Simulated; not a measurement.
# Cr started on an Al site in zincblende AlAs, 64 atoms, charge +3

Theory: DFT, PBEsol, PAW, plane waves.

Command:

```sh
dft run in.yaml --threads 8 --pin off --max-ram 118750MiB --runs-dir r --events-out ev --progress --plain --backend cuda --devices 0,
```

The input less its lattice and atoms (starting moments on atoms near the defect: 2 μB in all):

```yaml
crystal:
  symmetry: { detect: false }
kpoints:
  mp_grid: { grid: [1, 1, 1], shift: [0.25, 0.25, 0.25] }
hamiltonian:
  xc: pbesol
total_charge: 3
magnetization:
  spin_polarized: true
scf:
  occupations: { method: fermi_dirac, width: 0.01 }
relax:
  f_tol: 0.03
  max_steps: 80
  escape_saddle: false
  adjacent_minimum: "off"
output:
  forces: true
  eigenvalues: true
  populations: true
  charged_corrections: { epsilon: 10.1 }
```

Start:

```
Al Cr As
1.0
    11.34820    0.00000    0.00000
     0.00000   11.34820    0.00000
     0.00000    0.00000   11.34820
Al Cr As
31 1 32
Cartesian
  0.0233 0.0077 11.3226
  11.3124 11.3344 5.6649
  0.0035 5.6882 0.0245
  11.3447 5.6843 5.6589
  5.6704 0.0380 0.0089
  5.6744 11.3128 5.6537
  5.6714 5.6962 11.3302
  2.8447 2.8282 11.3218
  2.8288 2.8566 5.7140
  2.8275 8.5277 0.0049
  2.8448 8.5069 5.6810
  8.5352 2.8079 11.3132
  8.5339 2.8670 5.6744
  8.5225 8.5566 11.3379
  8.4892 8.5009 5.6359
  2.8451 0.0384 2.8690
  2.8408 11.3365 8.5228
  2.7777 5.6497 2.8122
  2.8044 5.6954 8.5385
  8.4878 0.0240 2.7849
  8.5041 0.0000 8.5342
  8.5043 5.6809 2.8312
  8.5173 5.6711 8.5149
  0.0072 2.7995 2.8143
  0.0664 2.8118 8.5240
  11.3446 8.4921 2.8607
  0.0174 8.5177 8.4758
  5.6910 2.8186 2.8250
  5.6558 2.8231 8.5512
  5.7016 8.5558 2.8637
  5.6998 8.5037 8.5345
  5.6858 5.6400 5.6582
  1.4233 1.4067 1.4321
  1.4391 1.4067 7.0960
  1.4113 7.1075 1.4018
  1.4147 7.0618 7.0888
  7.0716 1.4036 1.4471
  7.0913 1.4038 7.0764
  7.0975 7.0742 1.3735
  7.0991 7.1359 7.0594
  4.2170 4.2401 1.4315
  4.2590 4.2834 7.0885
  4.2470 9.9350 1.4332
  4.2627 9.9355 7.0728
  9.9223 4.2966 1.4572
  9.9520 4.2723 7.0928
  9.8914 9.9084 1.4367
  9.8987 9.9250 7.0750
  4.2685 1.4234 4.2460
  4.2334 1.4186 9.9260
  4.2478 7.0993 4.2886
  4.2331 7.0960 9.9155
  9.9391 1.4459 4.2462
  9.8787 1.3851 9.9282
  9.9379 7.0767 4.2451
  9.9534 7.0897 9.9379
  1.4307 4.2212 4.2556
  1.4178 4.2355 9.9208
  1.4133 9.9228 4.2366
  1.4301 9.9239 9.9274
  7.1027 4.2271 4.2690
  7.0984 4.2651 9.9093
  7.1080 9.9467 4.2829
  7.1389 9.9184 9.9534
```

Steps:

| step | energy less the first (eV) | largest force component (eV/Å) |
| --- | --- | --- |
| start | 0.000 | 0.913 |
| 1 | -0.494 | 0.204 |
| 2 | -0.532 | 0.153 |
| 3 | -0.533 | 0.153 |
| 4 | -0.549 | 0.045 |
| 5 | -0.550 | 0.017 |

A structure on the way, about -0.49 eV from the start:

```
Al Cr As
1.0
    11.34820    0.00000    0.00000
     0.00000   11.34820    0.00000
     0.00000    0.00000   11.34820
Al Cr As
31 1 32
Direct
  0.00035 0.99948 0.00006
  0.99841 0.99917 0.50000
  0.99892 0.50149 0.00070
  0.99885 0.50012 0.50033
  0.50062 0.00083 0.00086
  0.50072 0.99876 0.50020
  0.50073 0.50164 0.00061
  0.25151 0.25042 0.99998
  0.25023 0.25172 0.50090
  0.25011 0.75079 0.00058
  0.25177 0.74945 0.50210
  0.75229 0.25058 0.99867
  0.75006 0.25036 0.50219
  0.75022 0.75230 0.99992
  0.74846 0.74858 0.49856
  0.24995 0.00141 0.25075
  0.25022 0.00008 0.75036
  0.24968 0.49867 0.24973
  0.24872 0.50242 0.75082
  0.75042 0.00129 0.24761
  0.74992 0.00062 0.75015
  0.75040 0.50113 0.24850
  0.74960 0.49851 0.74992
  0.00019 0.24837 0.24974
  0.00195 0.25002 0.75000
  0.00028 0.74982 0.25072
  0.99998 0.75028 0.74918
  0.49991 0.24991 0.25019
  0.50212 0.24974 0.75006
  0.50253 0.75127 0.25052
  0.49936 0.74861 0.74926
  0.49860 0.49818 0.49796
  0.12465 0.12480 0.12405
  0.12497 0.12460 0.62417
  0.12543 0.62485 0.12492
  0.12387 0.62443 0.62420
  0.62514 0.12627 0.12500
  0.62440 0.12389 0.62456
  0.62472 0.62538 0.12429
  0.62097 0.62079 0.62027
  0.37569 0.37516 0.12481
  0.37782 0.37863 0.62358
  0.37498 0.87445 0.12544
  0.37501 0.87561 0.62540
  0.87499 0.37444 0.12524
  0.87515 0.37414 0.62551
  0.87492 0.87442 0.12511
  0.87323 0.87338 0.62443
  0.37464 0.12468 0.37549
  0.37577 0.12525 0.87423
  0.37788 0.62287 0.37732
  0.37438 0.62498 0.87516
  0.87394 0.12530 0.37483
  0.87481 0.12438 0.87447
  0.87493 0.62449 0.37440
  0.87350 0.62513 0.87365
  0.12432 0.37425 0.37473
  0.12459 0.37469 0.87536
  0.12550 0.87381 0.37543
  0.12470 0.87484 0.87462
  0.62380 0.37701 0.37748
  0.62444 0.37489 0.87535
  0.62618 0.87585 0.37473
  0.62481 0.87365 0.87384
```

End:

```xyz
64
Lattice="11.3482 0.0000 0.0000 0.0000 11.3482 0.0000 0.0000 0.0000 11.3482" Properties=species:S:1:pos:R:3 pbc="T T T"
Al   11.3470   11.3468   11.3458
Al    0.0075    0.0064    5.6732
Al    0.0070    5.6730    0.0041
Al    0.0032    5.6791    5.6783
Al    5.6741    0.0052    0.0043
Al    5.6792    0.0024    5.6782
Al    5.6792    5.6781    0.0003
Al    2.8318    2.8319    0.0036
Al    2.8375    2.8358    5.6631
Al    2.8367    8.5211   11.3465
Al    2.8354    8.5184    5.7003
Al    8.5207    2.8359   11.3481
Al    8.5187    2.8356    5.7002
Al    8.5186    8.5164    0.0128
Al    8.5143    8.5137    5.6490
Al    2.8327    0.0033    2.8308
Al    2.8365   11.3479    8.5206
Al    2.8374    5.6656    2.8360
Al    2.8372    5.7007    8.5166
Al    8.5219   11.3470    2.8370
Al    8.5185    0.0134    8.5170
Al    8.5185    5.7018    2.8359
Al    8.5134    5.6501    8.5116
Al    0.0051    2.8331    2.8316
Al   11.3475    2.8358    8.5209
Al    0.0006    8.5215    2.8348
Al    0.0147    8.5176    8.5177
Al    5.6653    2.8369    2.8362
Al    5.7018    2.8356    8.5172
Al    5.7015    8.5169    2.8345
Al    5.6503    8.5134    8.5121
Cr    5.6497    5.6499    5.6490
As    1.4136    1.4126    1.4124
As    1.4211    1.4205    7.0973
As    1.4207    7.0977    1.4191
As    1.4142    7.0877    7.0872
As    7.0981    1.4195    1.4196
As    7.0885    1.4133    7.0867
As    7.0883    7.0871    1.4122
As    7.0113    7.0104    7.0101
As    4.2498    4.2494    1.4089
As    4.3011    4.2996    7.0568
As    4.2558    9.9179    1.4224
As    4.2544    9.9385    7.0896
As    9.9185    4.2555    1.4224
As    9.9397    4.2540    7.0895
As    9.9333    9.9327    1.4155
As    9.9123    9.9113    7.0938
As    4.2503    1.4096    4.2484
As    4.2553    1.4231    9.9174
As    4.3006    7.0575    4.2996
As    4.2548    7.0905    9.9378
As    9.9190    1.4232    4.2545
As    9.9333    1.4165    9.9322
As    9.9398    7.0908    4.2533
As    9.9120    7.0939    9.9103
As    1.4107    4.2499    4.2489
As    1.4244    4.2553    9.9166
As    1.4238    9.9184    4.2542
As    1.4170    9.9326    9.9319
As    7.0576    4.3012    4.2999
As    7.0915    4.2537    9.9378
As    7.0903    9.9383    4.2529
As    7.0948    9.9112    9.9104
```

The calculation finished and met its thresholds.

Time: 22 s of wall time on one NVIDIA GB300 with 8 processor threads, on a host shared with other runs; peak host memory 2.6 GiB.

Problem. How much energy did the relaxation gain, and which atom moved most?

Solution. 0.55 eV in 5 steps, from a start with small random displacements; atom 40 (As) moved 0.16 Å, the median atom 0.04 Å (drift of the whole cell removed).

The moment started at 2 μB and ended at 0.1 μB; no other spin state is shown. The program warned that the state may not be the lowest. The one k point has no symmetry partners, which can distort the end along one axis.
